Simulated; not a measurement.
Computed with an electronic-structure code, DFT PBE, scalar-relativistic, plane waves, PAW. Settings: cutoff 420 eV, Γ-centred meshes spaced at most about 0.3 Å⁻¹ (2π included), Gaussian smearing. No spin polarisation.

All energies are static (0 K, no zero-point motion).

Two relaxed structures of Cd4S3:

A.

```yaml
crystal:
  lattice:
    - [3.92277, 2.26481, 3.44340]
    - [-3.92277, 2.26481, 3.44340]
    - [0.00000, -4.52962, 3.44340]
  atoms:
    - { symbol: Cd, position: [0.77834, 0.77834, 0.16264] }
    - { symbol: Cd, position: [0.77834, 0.16264, 0.77834] }
    - { symbol: Cd, position: [0.16264, 0.77834, 0.77834] }
    - { symbol: Cd, position: [0.31904, 0.31904, 0.31904] }
    - { symbol: S, position: [0.49960, 0.96129, 0.49960] }
    - { symbol: S, position: [0.96129, 0.49960, 0.49960] }
    - { symbol: S, position: [0.49960, 0.49960, 0.96129] }
```

B.

```yaml
crystal:
  lattice:
    - [3.79545, 2.19131, 3.18816]
    - [-3.79545, 2.19131, 3.18816]
    - [0.00000, -4.38261, 3.18816]
  atoms:
    - { symbol: Cd, position: [0.20031, 0.81640, 0.20031] }
    - { symbol: Cd, position: [0.20031, 0.20031, 0.81640] }
    - { symbol: Cd, position: [0.81640, 0.20031, 0.20031] }
    - { symbol: Cd, position: [0.67581, 0.67581, 0.67581] }
    - { symbol: S, position: [0.66487, 0.16949, 0.66487] }
    - { symbol: S, position: [0.66487, 0.66487, 0.16949] }
    - { symbol: S, position: [0.16949, 0.66487, 0.66487] }
```

Question: Which form is favoured at zero pressure, and by what margin per atom?

Answer: A is lower, by 67 meV/atom. A has space group R3m (No. 160), 26.2 Å³/atom and a gap of 1.24 eV on its mesh; B has space group R3m (No. 160), 22.7 Å³/atom and a gap of 0.48 eV. Counting S atoms around Cd (those within 1.25 times the shortest such distance or 1.15 times the sum of covalent radii, 1.27 where that leaves under three; a plus sign parts nearer from farther groups; a slash parts the counts of unlike sites), A has Cd 3 and B has Cd 2+2/6. The lower one is the more open, so pressure narrows the difference. Origin: A, invented, then shaken at random and relaxed again; B, invented. The lowest form computed isn't among them: it has space group P3m1 (No. 156), 26.4 Å³/atom and lies 9 meV/atom below the best shown.

Kohn–Sham gaps at this level usually fall short of measured ones. Cells relaxed within their symmetry can be saddle points. Some candidate types were left out of the draw beforehand, so a known form may be missing.
